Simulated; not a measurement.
**Forms of YTl4: one energy to predict**

Level of theory: DFT PBE, scalar-relativistic, plane waves, PAW. Settings: cutoff 420 eV, Γ-centred meshes spaced at most about 0.3 Å⁻¹, and about 0.25 Å⁻¹ or finer for metals (2π included), Gaussian smearing. No spin polarisation.

Temperature and zero-point effects are left out. Rows are sorted by volume; energies count from the lowest form computed. Coordination counts all near atoms (those within 1.25 times the shortest distance at each site; a plus sign parts nearer from farther groups; a slash parts the counts of unlike sites). The table shows 6 of 7 forms computed.

| row | form | source | atoms | coordination | V (Å³/atom) | gap on mesh (eV) | ΔE (meV/atom) |
| --- | --- | --- | --- | --- | --- | --- | --- |
| 1 | C2/m | invented | 5 | Y 12, Tl 12 | 28.6 | 0 | 0 |
| 2 | I4/mmm | invented | 5 | Y 8, Tl 9 | 30.0 | 0 | 87 |
| 3 | I4/mmm | invented | 5 | Y 8, Tl 4+4/9 | 31.7 | 0 | 188 |
| 4 | P6/mmm | invented | 5 | Y 12, Tl 8 | 32.0 | 0 | 153 |
| 5 | P-6m2 | invented | 5 | Y 8, Tl 2+6/6+2 | 34.3 | 0 | 196 |
| 6 | P-3m1 | invented | 5 | Y 8, Tl 5/6 | 36.4 | 0 | ? |

The cell of row 6:

```
Y Tl
1.0
     4.73110    0.00000    0.00000
    -2.36555    4.09725    0.00000
     0.00000    0.00000    9.37708
Y Tl
1 4
Direct
  0.00000 0.00000 0.50000
  0.00000 0.00000 0.15551
  0.00000 0.00000 0.84449
  0.33333 0.66667 0.33148
  0.66667 0.33333 0.66853
```

Problem. How far above the lowest form does the open row lie?

Solution. 243 meV/atom, which puts it above row 5, the highest in the table. Counting all near atoms, row 6 has Y 8, Tl 5/6 and the lowest form (row 1) has Y 12, Tl 12.

An observed structure of this formula, if there is one, may be missing.

Spin–orbit coupling, which can matter for Tl, is left out. Cells relaxed within their symmetry can be saddle points. Some types were kept out of the candidates beforehand, so the set may lack a known form.
